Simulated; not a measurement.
Structure optimisation: cadmium, simple cubic

Computed with an electronic-structure code, DFT, LDA (PW92), plane waves (420 eV) with PAW, scalar-relativistic. The PAW files were generated under PBE, with cores re-solved for the functional.

k-point mesh 11×11×11, Fermi-Dirac smearing 0.1 eV, no spin polarisation. Cell and atoms relax.

Starting structure:

```
Cd
1.0
     2.85668    0.00000    0.00000
     0.00000    2.85668    0.00000
     0.00000    0.00000    2.85668
Cd
1
Direct
  0.00000 0.00000 0.00000
```

Problem. What cell does the relaxation end in?

Solution. Pm-3m with a = 2.852 Å; 23.21 Å³ per atom against 23.31 at the start (-0.4 %).

Problem. How much energy does the relaxation gain?

Solution. 0.0 meV per atom.

The run behind this needed 1.7 s (wall time) on 2 threads of Intel Xeon Platinum 8375C (Ice Lake). The host was shared with other jobs. The program was a development build.
